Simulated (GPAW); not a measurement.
# wurtzite (ZnO)₁₋ₓ(CdO)ₓ at x = 0.125: the O K absorption edge, part 2 of 3

What does the O K edge look like in wurtzite (ZnO)₁₋ₓ(CdO)ₓ at x = 0.125?

GPAW 26.7.0; X-ray absorption from dipole matrix elements to empty bands, plane-wave PAW PBE.

So far. Step 3 (Ground state of the crystal): The mesh shows a gap of 0.52 eV. The excited electron is kept all the same, so that all members of the series, with or without a gap, are treated alike.

## 5. Spectrum with XCH, O atom 2

The holes are 5.3 Å apart. In GPAW the data set carries the hole's charge, so charge=0 means a charged cell and charge=-1 a neutral one. The excited electron is kept in the cell, where it fills the lowest empty states and screens the hole. After the field has converged, empty bands are computed with the density fixed and the dipole matrix elements are summed.

The absorber has 3 Zn at 2.00 Å and 1 Cd at 2.23 Å (distorted tetrahedral).

xas.py

```python
import numpy as np
from ase import Atoms
from ase.parallel import parprint, paropen
from gpaw import GPAW, PW, FermiDirac, Mixer, MixerDif, setup_paths
from gpaw.test import gen
setup_paths.insert(0, '.')
gen('O', name='fch1s', xcname='PBE', corehole=(1, 0, 1), write_xml=True)
from gpaw.mpi import world
world.barrier()

atoms = Atoms('ZnOCdOZnOZnOZnOZnOZnOZnO',
    cell=[[6.6025, 0, 0],
     [0, 5.717933, 0],
     [0, 0, 5.288625]],
    scaled_positions=[[0.9995323, 0.9902381, 0.0016374],
     [0.9997779, 0.3319571, 0.0825377],
     [0.0003577, 0.332271, 0.5036511],
     [0.9998252, 0.9677216, 0.6261782],
     [0.2560198, 0.5025973, 0.0021806],
     [0.2521883, 0.833691, 0.122833],
     [0.2564841, 0.8335775, 0.500113],
     [0.2709249, 0.5119391, 0.6286666],
     [0.4993566, 0.000033, 0.9993043],
     [0.5001666, 0.3292602, 0.1226606],
     [0.5006264, 0.331186, 0.4987803],
     [0.4994338, 0.0052234, 0.622709],
     [0.7437468, 0.5034749, 0.0020886],
     [0.7469088, 0.8343293, 0.1229838],
     [0.7427657, 0.8344991, 0.5001209],
     [0.7299393, 0.5125873, 0.6284399]],
    pbc=True)
atoms.calc = calc = GPAW(legacy_gpaw=True, mode=PW(500, force_complex_dtype=True), xc='PBE', setups={1: 'fch1s'},
    kpts={'size': (3, 3, 3), 'gamma': True}, occupations=FermiDirac(0.04),
    charge=-1, mixer=Mixer(0.1, 5, 50), maxiter=150,
    convergence={'density': 0.0001, 'eigenstates': 1e-6}, txt='scf.txt')
energy = atoms.get_potential_energy() + calc.get_reference_energy()
ef = calc.get_fermi_level()
out = dict(energy=energy, fermi=ef, forces=atoms.get_forces().tolist())
parprint(f'all-electron energy {energy:.4f} eV, Fermi level {ef:.4f} eV')
ev = np.array([[calc.get_eigenvalues(k, s) for k in range(len(calc.get_ibz_k_points()))] for s in range(calc.get_number_of_spins())])
out['homo'], out['lumo'], out['counts'] = ev[ev < ef].max(), ev[ev > ef].min(), sorted(set((ev < ef).sum((0, 2)).tolist()))
out['filled'] = (ev[:, 0] < ef).sum(1).tolist()

from ase.units import Ha
from gpaw.xas import dipole_matrix_elements
nb = int(calc.get_number_of_electrons() / 2) + 104
top, nb = nb, nb + 8 + nb // 12
nscf = calc.fixed_density(kpts={'size': (4, 4, 4), 'gamma': True}, nbands=nb,
    convergence={'bands': top, 'eigenstates': 5e-3}, maxiter=60, txt='nscf.txt')
cell = atoms.cell.array
ops = [cell.T @ U.T @ np.linalg.inv(cell.T) for U in nscf.wfs.kd.symmetry.op_scc]
filled = [72]  # bands filled in the ground state, by spin
E = np.arange(-6, 30, 0.1)
fwhm = np.interp(E, [4, 25], [0.9, 3.5])
Y, X, zero, highest = 0, 0, 1e9, 1e9
for spin in range(nscf.get_number_of_spins()):
    wfs = nscf.wfs
    mine = wfs.bd.get_slice()  # this rank's bands
    A = dipole_matrix_elements(wfs.setups[1])
    eps = np.zeros((wfs.kd.nibzkpts, nb))
    d = np.zeros((3, A.shape[1], wfs.kd.nibzkpts, nb), complex)
    for kpt in wfs.kpt_u:
        if kpt.s == spin and 1 in kpt.P_ani:
            eps[kpt.k, mine] = kpt.eps_n * Ha
            d[:, :, kpt.k, mine] = (kpt.weight * wfs.nspins / 2) ** 0.5 * np.inner(A, kpt.P_ani[1])
    world.sum(eps)
    world.sum(d)
    T = np.einsum('amkn,bmkn->abkn', d, d.conj()).real
    T = sum(np.einsum('ai,ijkn,bj->abkn', R, T, R) for R in ops) / len(ops)
    empty = np.ones_like(eps, bool) & (np.arange(nb) >= filled[spin])
    zero, highest = min(zero, eps[empty].min()), min(highest, eps[:, top - 1].min())
    lines = [(eps, T, empty)] if spin == 0 else lines + [(eps, T, empty)]
for eps, T, empty in lines:
    f = np.einsum('aakn->akn', T).reshape(3, -1)
    x = eps.ravel() - zero
    w = np.interp(x, E, fwhm) / 2.35482
    g = np.exp(-0.5 * ((E[:, None] - x) / w) ** 2) / (w * (2 * np.pi) ** 0.5)
    Y = Y + (f * empty.ravel()) @ g.T
    X = X + (f * ~empty.ravel()) @ g.T
out.update(E=E.round(2).tolist(), xas=Y.tolist(), xes=X.tolist(), zero=zero, valid=highest - zero, nk=len(eps), nb=nb)
for i in range(0, len(E), 10):
    parprint(f'{E[i]:7.2f}', *(f'{v:10.3e}' for v in Y[:, i]))
import json
with paropen('out.json', 'w') as f:
    json.dump(out, f)
```

Run with:

```bash
> OMP_NUM_THREADS=1 mpirun -n 4 gpaw python xas.py
```

Numbers of over 12 decimals in the logs are rounded to 6 here.

The log of the run:

```text
Input parameters:
  charge: -1
  convergence: {density: 0.0001,
                eigenstates: 1e-06}
  kpts: {gamma: True,
         size: (3, 3, 3)}
  maxiter: 150
  mixer: {backend: pulay,
          beta: 0.1,
          method: separate,
          nmaxold: 5,
          weight: 50}
  mode: {ecut: 500.0,
         force_complex_dtype: True,
         name: pw}
  occupations: {fixmagmom: False,
                name: fermi-dirac,
                width: 0.04}
  setups: {1: fch1s}
  xc: PBE

Initialize ...

[... PAW data sets ...]

Reference energy: -509974.424384  # eV

Spin-paired calculation

[... convergence settings ...]
Symmetries present (total): 1
  [... symmetry matrices ...]

27 k-points: 3 x 3 x 3 Monkhorst-Pack grid
14 k-points in the irreducible part of the Brillouin zone
       k-points in crystal coordinates                weights
   0:     0.00000000    0.00000000    0.00000000          1/27
   1:     0.00000000    0.00000000    0.33333333          2/27
   2:     0.00000000    0.33333333   -0.33333333          2/27
   3:     0.00000000    0.33333333    0.00000000          2/27
   4:     0.00000000    0.33333333    0.33333333          2/27
   5:     0.33333333   -0.33333333   -0.33333333          2/27
   6:     0.33333333   -0.33333333    0.00000000          2/27
   7:     0.33333333   -0.33333333    0.33333333          2/27
   8:     0.33333333    0.00000000   -0.33333333          2/27
   9:     0.33333333    0.00000000    0.00000000          2/27
          ...
  13:     0.33333333    0.33333333    0.33333333          2/27

Wave functions: Plane wave expansion
  Cutoff energy: 500.000 eV
  Number of coefficients (min, max): 5047, 5094
  Pulay-stress correction: 0.000000 eV/Ang^3 (de/decut=0.000000)
  Using FFTW library
  Wavefunction extrapolation:
    Improved wavefunction reuse through dual PAW basis

Occupation numbers: Fermi-Dirac:
  width: 0.0400  # eV

Eigensolver
   Davidson(niter=2)

Densities:
  Coarse grid: 35*30*28 grid
  Fine grid: 70*60*56 grid
  Total Charge: 0.000000

Density mixing:
  Method: separate
  Backend: pulay
  Linear mixing parameter: 0.1
  old densities: 5
  Width of damping distribution: 1.1
  Damping of long wavelength oscillations: 50

[... Hamiltonian set-up ...]
Number of atoms: 16
Number of atomic orbitals: 104
Number of bands in calculation: 91
Number of valence electrons: 145
Bands to converge: occupied

... initialized

Initializing position-dependent things.

Density initialized from atomic densities
Creating initial wave functions:
  91 bands from LCAO basis set

Positions:
   0 Zn     6.599412    5.662115    0.008660    ( 0.0000,  0.0000,  0.0000)
   1 O      6.601034    1.898108    0.436511    ( 0.0000,  0.0000,  0.0000)
   2 Cd     0.002362    1.899903    2.663622    ( 0.0000,  0.0000,  0.0000)
   3 O      6.601346    5.533367    3.311622    ( 0.0000,  0.0000,  0.0000)
   4 Zn     1.690371    2.873818    0.011532    ( 0.0000,  0.0000,  0.0000)
   5 O      1.665073    4.766989    0.649618    ( 0.0000,  0.0000,  0.0000)
   6 Zn     1.693436    4.766340    2.644910    ( 0.0000,  0.0000,  0.0000)
[...]
13 O      4.931465    4.770639    0.650415    ( 0.0000,  0.0000,  0.0000)
  14 Zn     4.904111    4.771610    2.644952    ( 0.0000,  0.0000,  0.0000)
  15 O      4.819424    2.930940    3.323583    ( 0.0000,  0.0000,  0.0000)

Unit cell:
           periodic     x           y           z      points  spacing
  1. axis:    yes    6.602500    0.000000    0.000000    35     0.1886
  2. axis:    yes    0.000000    5.717933    0.000000    30     0.1906
  3. axis:    yes    0.000000    0.000000    5.288625    28     0.1889

  Lengths:   6.602500   5.717933   5.288625
  Angles:   90.000000  90.000000  90.000000

Effective grid spacing dv^(1/3) = 0.1894

iter:   1   -99.563991
iter:   2   -93.251971   -0.59  -1.05
iter:   3   -85.750248   -0.41  -1.16
iter:   4   -85.745519   -1.09  -1.46
iter:   5   -85.754676c  -1.85  -1.60
iter:   6   -85.519210   -2.12  -2.04
iter:   7   -85.481864   -2.81  -2.33
iter:   8   -85.480081c  -3.82  -2.65
iter:   9   -85.478734c  -4.15  -2.84
iter:  10   -85.477481c  -4.11  -2.95
iter:  11   -85.477357c  -5.10  -3.34
iter:  12   -85.477319c  -5.39  -3.48
iter:  13   -85.477275c  -5.46  -3.59
iter:  14   -85.477286c  -6.45c -3.87
iter:  15   -85.477290c  -7.16c -3.90
iter:  16   -85.477300c  -5.95  -3.95
iter:  17   -85.477299c  -7.26c -4.25c

Converged after 17 iterations.

Dipole moment: (0.144379, 9.877920, -8.023385) |e|*Ang

Energy contributions relative to reference atoms: (reference = -509974.424384)

Kinetic:       +180.802638
Potential:     -160.733143
External:        +0.000000
XC:            -105.648073
Entropy (-ST):   -0.013201
Local:           +0.107880
SIC:             +0.000000
--------------------------
Free energy:    -85.483900
Extrapolated:   -85.477299

Showing only first 2 kpts
 Kpt  Band  Eigenvalues  Occupancy
  0    70      3.91551    2.00000
  0    71      3.93174    2.00000
  0    72      4.19050    2.00000
  0    73      8.67056    0.00000

  1    70      3.80323    2.00000
  1    71      3.82429    2.00000
  1    72      5.71952    2.00000
[...]
Fermi level: 6.31622

No gap
No difference between direct/indirect transitions

Forces in eV/Ang:
  0 Zn    0.00636   -1.70155   -0.40357
  1 O    -0.00631   -0.04227   -0.46731
  2 Cd   -0.00024   -0.04717    0.90530
  3 O    -0.00243    0.20481    0.29036
  4 Zn    1.48505    0.87093   -0.40244
  5 O    -0.31066   -0.03754   -0.04394
  6 Zn    0.11954    0.11926    0.04592
[...]
13 O     0.30811   -0.04154   -0.04908
 14 Zn   -0.11539    0.10874    0.05167
 15 O     0.23280   -0.12068    0.29232
Scalar-relativistic atomic PBE calculation for O (Oxygen, Z=8)
Core hole in 1s state (1s occupation: 1.0)
300 radial gridpoints.
|------------------------------------------------|
|------------------------------------------------|
[... the atom generator's iteration count ...]

Energy contributions:
-------------------------
Kinetic:      +54.482386
XC:            -6.221029
Potential:   -102.872811
-------------------------
Total:        -54.611454

state      eigenvalue         ekin         rmax
-----------------------------------------------
1s^1.0 :   -21.894578    30.998381        0.126
2s^2.0 :    -1.608483     4.112072        0.796
2p^4.0 :    -1.062351     3.814965        0.685
-----------------------------------------------
(units: Bohr and Hartree)

Generating PAW setup
Kinetic energy of the core from tauc = 31.023928
Cutoffs:
rc(s)=1.300
rc(p)=1.130
rc(d)=1.170
rc(vbar)=1.300
rc(comp)=1.260
rc(nct)=1.300

Kinetic energy of the core states: 30.998381
Charge: 1.0
Core electrons: 1.0
Valence electrons: 6.0
Pseudo-core charge: 0.000187
Shape function alpha=6.299
Pseudo-electron charge 5.288669
state    eigenvalue         norm
--------------------------------
2s(2) :    -1.608483     1.066038
*s    :    -0.608483
2p(4) :    -1.062351     0.789101
*p    :    -0.062351
*d    :     0.000000
--------------------------------

Diagonalizing with gridspacing h=0.050

state   all-electron     PAW
-------------------------------
2s:      -1.608483    -1.609927
2p:      -1.062351    -1.068630
*d:                   -0.061610
*f:                   -0.013338
-------------------------------
all-electron energy -510059.9017 eV, Fermi level 6.3162 eV
[...]
27.00  5.680e-05  5.464e-05  6.388e-05
  28.00  4.792e-05  4.484e-05  6.249e-05
  29.00  4.396e-05  4.105e-05  5.771e-05
```

Elapsed: 3.5 min, on 4 MPI ranks of Arm Neoverse V2, shared host; peak memory 0.59 GiB.

The O K spectrum, O atom 2, excited-electron core hole (neutral cell) (energy from the bottom of the conduction band, which holds the excited electron; intensity scaled to a mean of 1 over the first 20 eV):

```
E (eV)  isotropic  ε ∥ x  ε ∥ y  ε ∥ z
 -2.00       0.00   0.00   0.00   0.00
 -1.25       0.00   0.00   0.00   0.00
 -0.50       0.00   0.00   0.00   0.00
  0.25       0.01   0.01   0.01   0.00
  1.00       0.08   0.08   0.08   0.08
  1.75       0.22   0.19   0.18   0.30
  2.50       0.61   0.51   0.41   0.90
  3.25       1.05   1.01   0.92   1.22
  4.00       1.62   1.65   1.73   1.47
  4.75       1.91   1.98   1.92   1.83
  5.50       1.97   1.91   2.32   1.69
  6.25       2.73   2.62   3.21   2.36
  7.00       2.86   3.76   3.17   1.67
  7.75       2.04   2.49   2.12   1.50
  8.50       0.91   0.96   0.85   0.94
  9.25       0.72   0.55   0.57   1.03
 10.00       0.87   0.64   0.64   1.32
 10.75       0.89   0.83   0.83   1.01
 11.50       0.96   1.07   1.13   0.69
 12.25       1.09   1.31   1.44   0.52
 13.00       1.01   1.25   1.36   0.41
 13.75       0.75   0.91   0.94   0.39
 14.50       0.55   0.61   0.58   0.46
 15.25       0.48   0.45   0.41   0.57
 16.00       0.46   0.37   0.35   0.65
 16.75       0.46   0.35   0.33   0.69
 17.50       0.49   0.38   0.36   0.71
 18.25       0.55   0.46   0.45   0.76
 19.00       0.66   0.55   0.57   0.85
 19.75       0.78   0.67   0.70   0.97
 20.50       0.89   0.81   0.82   1.06
 21.25       1.01   0.98   0.95   1.09
 22.00       1.12   1.17   1.11   1.07
 22.75       1.24   1.35   1.33   1.03
 23.50       1.34   1.48   1.53   1.00
 24.25       1.38   1.53   1.62   0.99
 25.00       1.36   1.48   1.56   1.03
 25.75       1.26   1.33   1.36   1.09
 26.50       1.14   1.15   1.13   1.15
 27.25       1.03   0.98   0.94   1.16
 28.00       0.94   0.87   0.82   1.14
 28.75       0.88   0.81   0.76   1.08
 29.50       0.84   0.78   0.73   1.00
```

Main maxima below 24 eV (height): 4.6 eV (1.92), 6.8 eV (2.90) and 12.4 eV (1.09). A K edge sees empty p states on the absorber.

The total-energy difference is 538.64 eV. One term is added: -8.91 eV, since the hole is spin-paired here and a spin-polarised one costs that much less in the free atom (computed apart). The photon energy is then 529.73 eV. The functional leaves an error of a few eV in such absolute values.

## 6. Cell without a hole, the energy reference

The absorbing element, whose data set is made anew, changes for the next run, so it gets a reference energy of its own.

scf.py

```python
import numpy as np
from ase import Atoms
from ase.parallel import parprint, paropen
from gpaw import GPAW, PW, FermiDirac, Mixer, MixerDif, setup_paths
from gpaw.test import gen
setup_paths.insert(0, '.')
gen('Zn', name='nch1s', xcname='PBE', corehole=(1, 0, 0), write_xml=True)
from gpaw.mpi import world
world.barrier()

atoms = Atoms('ZnOCdOZnOZnOZnOZnOZnOZnO',
    cell=[[6.6025, 0, 0],
     [0, 5.717933, 0],
     [0, 0, 5.288625]],
    scaled_positions=[[0.9995323, 0.9902381, 0.0016374],
     [0.9997779, 0.3319571, 0.0825377],
     [0.0003577, 0.332271, 0.5036511],
     [0.9998252, 0.9677216, 0.6261782],
     [0.2560198, 0.5025973, 0.0021806],
     [0.2521883, 0.833691, 0.122833],
     [0.2564841, 0.8335775, 0.500113],
     [0.2709249, 0.5119391, 0.6286666],
     [0.4993566, 0.000033, 0.9993043],
     [0.5001666, 0.3292602, 0.1226606],
     [0.5006264, 0.331186, 0.4987803],
     [0.4994338, 0.0052234, 0.622709],
     [0.7437468, 0.5034749, 0.0020886],
     [0.7469088, 0.8343293, 0.1229838],
     [0.7427657, 0.8344991, 0.5001209],
     [0.7299393, 0.5125873, 0.6284399]],
    pbc=True)
atoms.calc = calc = GPAW(legacy_gpaw=True, mode=PW(500, force_complex_dtype=True), xc='PBE', setups={0: 'nch1s'},
    kpts={'size': (3, 3, 3), 'gamma': True}, occupations=FermiDirac(0.02),
    charge=0, mixer=Mixer(0.1, 5, 50), maxiter=150,
    convergence={'density': 0.0001, 'eigenstates': 1e-6}, txt='scf.txt')
energy = atoms.get_potential_energy() + calc.get_reference_energy()
ef = calc.get_fermi_level()
out = dict(energy=energy, fermi=ef, forces=atoms.get_forces().tolist())
parprint(f'all-electron energy {energy:.4f} eV, Fermi level {ef:.4f} eV')
ev = np.array([[calc.get_eigenvalues(k, s) for k in range(len(calc.get_ibz_k_points()))] for s in range(calc.get_number_of_spins())])
out['homo'], out['lumo'], out['counts'] = ev[ev < ef].max(), ev[ev > ef].min(), sorted(set((ev < ef).sum((0, 2)).tolist()))
out['filled'] = (ev[:, 0] < ef).sum(1).tolist()
import json
with paropen('out.json', 'w') as f:
    json.dump(out, f)
```

Run with:

```bash
> OMP_NUM_THREADS=1 mpirun -n 4 gpaw python scf.py
```

The log of the run:

```text
Input parameters:
  convergence: {density: 0.0001,
                eigenstates: 1e-06}
  kpts: {gamma: True,
         size: (3, 3, 3)}
  maxiter: 150
  mixer: {backend: pulay,
          beta: 0.1,
          method: separate,
          nmaxold: 5,
          weight: 50}
  mode: {ecut: 500.0,
         force_complex_dtype: True,
         name: pw}
  occupations: {fixmagmom: False,
                name: fermi-dirac,
[...]
*s    :     0.780349
4p(0) :    -0.041035     1.007410
*p    :     0.958965
3d(10):    -0.372700     0.153765
*d    :     0.627300
--------------------------------

Diagonalizing with gridspacing h=0.050

state   all-electron     PAW
-------------------------------
4s:      -0.219651    -0.219820
4p:      -0.041035    -0.041071
3d:      -0.372700    -0.373322
*f:                    0.071886
-------------------------------
all-electron energy -510598.5384 eV, Fermi level 4.1747 eV
[key lines of the parts left out:]
Converged after 12 iterations.
Dipole moment: (0.137993, 9.993419, -7.923555) |e|*Ang
Free energy:    -69.314412
Fermi level: 4.17469
```

It took 41 s on 4 MPI ranks; peak memory 0.33 GiB.

Reference energy: -510598.538 eV with the cores included.

[end of part 2 of 3]

[Banner, clock and machine lines of the logs are left out without a mark of their own.]

[Logs are printed without paths, hosts, clocks, repeated set-up lines and the standing remarks that a program may print on its own settings, such as how far it seeks lower states.]

[Hosts, paths, dates, database ids (printed as entryN), source tags and the programs' standing remarks are cut or masked in the printed files.]

[Lists of maxima count a maximum above −3 eV only where it reaches 4 % of the highest in the window and stands out from its surroundings by 2 % of it (1.5 % where it reaches 55 %); shoulders and weaker maxima are passed over, and of the rest the first, up to two pre-edge ones and the few strongest are named.]
